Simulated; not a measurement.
Input

```yaml
crystal:
  lattice:
    - [0.0, 2.0825235034, 2.0825235034]
    - [2.0825235034, 0.0, 2.0825235034]
    - [2.0825235034, 2.0825235034, 0.0]
  atoms:
    - { symbol: Ta, position: [0.0, 0.0, 0.0] }
hamiltonian:
  xc: pbesol
  pseudopotentials:
    kind: paw
    paw:
      Ta: "pseudopotentials/Ta.paw"
basis:
  ecutwfc: 420
  fft_grid_basis: typed
kpoints:
  mp_grid: { grid: [13, 13, 13], shift: [0, 0, 0] }
magnetization:
  spin_polarized: false
scf:
  occupations: { method: fermi_dirac, width: 0.1 }
relax:
  max_steps: 60
  f_tol: 0.01
  cell: {}
```

and its output:

```
Warning: the record states the generating functional pbe (its physics header spells it `PBE`), which answers neither for hamiltonian.xc's functional nor for the pbesol family's — results may be inconsistent (PPs are generated against a specific XC)
Engine: dft, aarch64-unknown-linux-gnu
Pseudopotentials: kind: paw
Pseudopotential: Ta, paw, valence charge 13, recommended cutoff 420 eV (normal) 
Functional definition: PBEsol
  exchange = pbesol_x
  correlation = pbesol_c
Crystal: 1 atoms, lattice volume = 18.063 Å³
Basis set: ecut = 420 eV, 339 PW (Γ), exchange–correlation on 40×40×40 points (8 copies of the dense FFT grid, shifted against one another)
Bands: 11, of which v1, the nominal top of the filled ones, is band 7 counted from 1 (6 counted from 0)
Symmetry: 48 space group operations
Space group: Fm-3m (ITA 225), of the structure as read, at distance tolerance 2.6e-5 Å
k-points: 84 of 2197
Non-local potential: Ta, projectors of the file, l = 0: 3, l = 1: 2, l = 2: 2, l = 3: 1
PAW form: soft (Blöchl's): semilocal exchange-correlation on the pseudo side does not see the compensation charge
PAW frozen core: Ta, regenerated for the run's functional, and the local potential with it (the file was generated under x = pbe(κ = 0.804, μ = 0.2195149727645171), c = pbe(β = 0.06672455060314922))
PAW one-centre angular grid: Ta, 590 points (default); XC on 64 Gauss nodes
Initial density: superposition of atomic densities (neutral atoms: chi_scale 0, normalization atom), corrected by the library's trained network
Initial wavefunctions: pseudopotential atomic-orbital guess
Functional: x = pbesol(κ = 0.804, μ = 0.12345679012345678), c = pbesol(β = 0.046)
SCF iter   1: F=—  HF=-9806.255489 eV  |F-HF|=—  |Δ(HF+E_count)|=         —  Δρ=2.46e-3  dr2=3.64e-4  ethr=1.77e-3  ⟨swp⟩=5.2  Hψ=5188  notcnv=0
SCF iter   2: F=—  HF=-9806.255397 eV  |F-HF|=—  |Δ(HF+E_count)|=   9.17e-5  Δρ=1.27e-3  dr2=8.34e-5  ethr=2.80e-6  ⟨swp⟩=2.2  Hψ=2027  notcnv=0
SCF iter   3: F=—  HF=-9806.255451 eV  |F-HF|=—  |Δ(HF+E_count)|=   5.38e-5  Δρ=1.54e-4  dr2=1.40e-6  ethr=6.42e-7  ⟨swp⟩=1.7  Hψ=1062  notcnv=0
SCF iter   4: F=—  HF=-9806.255451 eV  |F-HF|=—  |Δ(HF+E_count)|=   1.22e-7  Δρ=5.28e-5  dr2=1.48e-7  ethr=1.07e-8  ⟨swp⟩=2.4  Hψ=1457  notcnv=0
iter 5 did not close the SCF: its close was put off for the readings that it lacked (scf_convergence_deferred on its scf_iter line)
SCF iter   5: F=-9806.255451 eV  HF=-9806.255451 eV  |F-HF|=3.93e-9  |Δ(HF+E_count)|=   3.32e-8  Δρ=7.88e-6  dr2=6.14e-9  ethr=1.14e-9  ⟨swp⟩=1.7  Hψ=1299  notcnv=0
SCF iter   6: F=-9806.255451 eV  HF=-9806.255451 eV  |F-HF|=6.91e-11  |Δ(HF+E_count)|=   1.88e-9  Δρ=1.48e-6  dr2=1.40e-10  ethr=4.72e-11  ⟨swp⟩=2.0  Hψ=2926  notcnv=0
SCF 1 converged in 6 iterations: F = -9806.255451 eV  dr2 = 1.40e-10
relax step   1: F+E_penalty+E_count = -9806.25545072 eV  Δ(F+E_penalty+E_count) = +0.000e0 eV  max|allowed force component| = 0.000e0 eV/Å  Δτ_max = 0.0000 Å  P = +1.681 GPa  Ω = 18.063 Å³  (6 SCF iters, dr2 threshold 1.00e-7 eV, accepted)
...
SCF iter   1: F=—  HF=-9806.256170 eV  |F-HF|=—  |Δ(HF+E_count)|=         —  Δρ=8.25e-6  dr2=8.66e-9  ethr=1.36e-10  ⟨swp⟩=2.7  Hψ=6360  notcnv=0
SCF iter   2: F=-9806.256169 eV  HF=-9806.256169 eV  |F-HF|=1.26e-9  |Δ(HF+E_count)|=   7.29e-7  Δρ=3.24e-6  dr2=7.67e-10  ethr=5.60e-11  ⟨swp⟩=2.4  Hψ=3170  notcnv=0
SCF 4 converged in 2 iterations: F = -9806.256169 eV  dr2 = 7.67e-10
relax step   4: F+E_penalty+E_count = -9806.25616909 eV  Δ(F+E_penalty+E_count) = -2.512e-6 eV  max|allowed force component| = 0.000e0 eV/Å  Δτ_max = 0.0000 Å  P = -0.001 GPa  Ω = 18.211 Å³  energy of the carried Pulay correction = -5.266e-5 eV  (2 SCF iters, dr2 threshold 7.28e-9 eV, accepted)
Initial wavefunctions: pseudopotential atomic-orbital guess (no wavefunctions were taken with the density)
iter 1 solved again at ethr=7.19e-8 eV; its pass at ethr=3.10e-3 eV (dr2=9.34e-6 eV) is discarded
SCF iter   1: F=—  HF=-9806.256225 eV  |F-HF|=—  |Δ(HF+E_count)|=         —  Δρ=1.66e-5  dr2=6.08e-9  ethr=7.19e-8  ⟨swp⟩=3.1  Hψ=7569  notcnv=0
SCF iter   2: F=—  HF=-9806.256224 eV  |F-HF|=—  |Δ(HF+E_count)|=   6.47e-7  Δρ=8.22e-6  dr2=1.40e-9  ethr=4.68e-11  ⟨swp⟩=2.0  Hψ=1340  notcnv=0
SCF iter   3: F=—  HF=-9806.256224 eV  |F-HF|=—  |Δ(HF+E_count)|=   1.64e-9  Δρ=8.03e-7  dr2=6.84e-11  ethr=1.08e-11  ⟨swp⟩=2.8  Hψ=1461  notcnv=0
SCF iter   4: F=-9806.256224 eV  HF=-9806.256224 eV  |F-HF|=1.82e-12  |Δ(HF+E_count)|=  1.82e-11  Δρ=1.70e-7  dr2=2.41e-12  ethr=1.00e-12  ⟨swp⟩=5.9  Hψ=3488  notcnv=0
SCF 5 converged in 4 iterations: F = -9806.256224 eV  dr2 = 2.41e-12
relax step   5: F+E_penalty+E_count = -9806.25622437 eV  Δ(F+E_penalty+E_count) = -5.529e-5 eV  max|allowed force component| = 0.000e0 eV/Å  Δτ_max = 0.0000 Å  P = +0.004 GPa  Ω = 18.211 Å³  stress off target by 3.54e-3 GPa  SCF on the basis re-selected at this cell (its energy is not comparable with the rows above)  (4 SCF iters)
basis re-selected at this cell: Δ(F+E_penalty+E_count) = -5.529e-5 eV, ΔP = +0.004 GPa vs the last step (what re-selecting the basis moved, of the pressure what is left beyond the Pulay correction that the steps carried, after the strain that the cell walked since its last selection, with what the two solves' SCF thresholds leave and, on support functions, any second-order correction that the steps lacked; it is no measure of the basis error at this ecutwfc). This SCF's stress stands 3.54e-3 GPa from its target on what of the cell is left free (relax.cell.stress_tol is 5.00e-2 GPa) and its largest allowed force component is 0.00e0 eV/Å (relax.f_tol is 1.00e-2 eV/Å): within both
SCF converged after 4 iterations
Free energy (F): -9806.256224 eV
Harris-Foulkes:  -9806.256224 eV  (|F-HF|=1.82e-12)
Internal energy: -9806.218845 eV  (E = F + TS)
E sigma→0 (E₀):  -9806.237535 eV
Entropy (-TS):   -0.037379 eV (-37.379 meV/atom)
Fermi energy:    18.615555 eV
--- Per-component energies (eV) ---
  E_band       = -108.213743
  E_kinetic    = 365.821126
  E_local      = -556.211491  (includes V_loc(G=0)·N_el)
  E_nonlocal   = 17.192689
  E_hartree    = 191.731286
  E_xc         = -216.812287
  E_vxc        = -203.576920  (∫ρ·V_xc dr)
  E_paw        = -8272.376661  (= ΣΔE_a)
  E_vpaw       = -114.901862  (= ΣTr[D̂ρ^β])
  E_aug_tail   = 0.000174  (compensation charges beyond the density's cutoff)
  E_ewald      = -1335.777328
  E_core_change = 0.213646  (= ΣΔE_core)
  E_smearing   = -0.037379  (= −TS)
  E_closure    = -0.000000  (closes the sum)
  Σ components = -9806.256224   (vs F -9806.256224, Δ=0.00e0)
--- Forces (eV/Å), atoms counted from 1 ---
  atom   1  Ta     0.00000000    -0.00000000    -0.00000000
  max |Σ_I F_I| component: 1.03e-32 eV/Å
--- Stress (GPa, compression-positive) ---
        0.003536      -0.000000      -0.000000
       -0.000000       0.003536      -0.000000
       -0.000000      -0.000000       0.003536
  P = ⅓ Tr σ = 0.0035 GPa (0.035 kbar)
--- Relaxed structure (4 steps of the walk, 3 accepted, 1 SCFs on fresh bases) ---
  F+E_penalty+E_count = -9806.25622437 eV   max|allowed force component| = 0.000e0 eV/Å   (the final SCF, on the basis selected at the relaxed cell)
  cell:  # Å, volume = 18.2114 Å³
    - [2.388455640419808e-35, 2.088193408276912, 2.088193408276912]
    - [2.088193408276912, -4.2992201527556547e-35, 2.088193408276912]
    - [2.088193408276912, 2.088193408276912, -2.8661467685037693e-35]
  atoms:
    - { symbol: Ta, position: [0.0, 0.0, 0.0] }
```

Timing: the PBEsol relaxation behind this took 3.3 s of wall time on 2 threads (processor not recorded). The program was a development build.
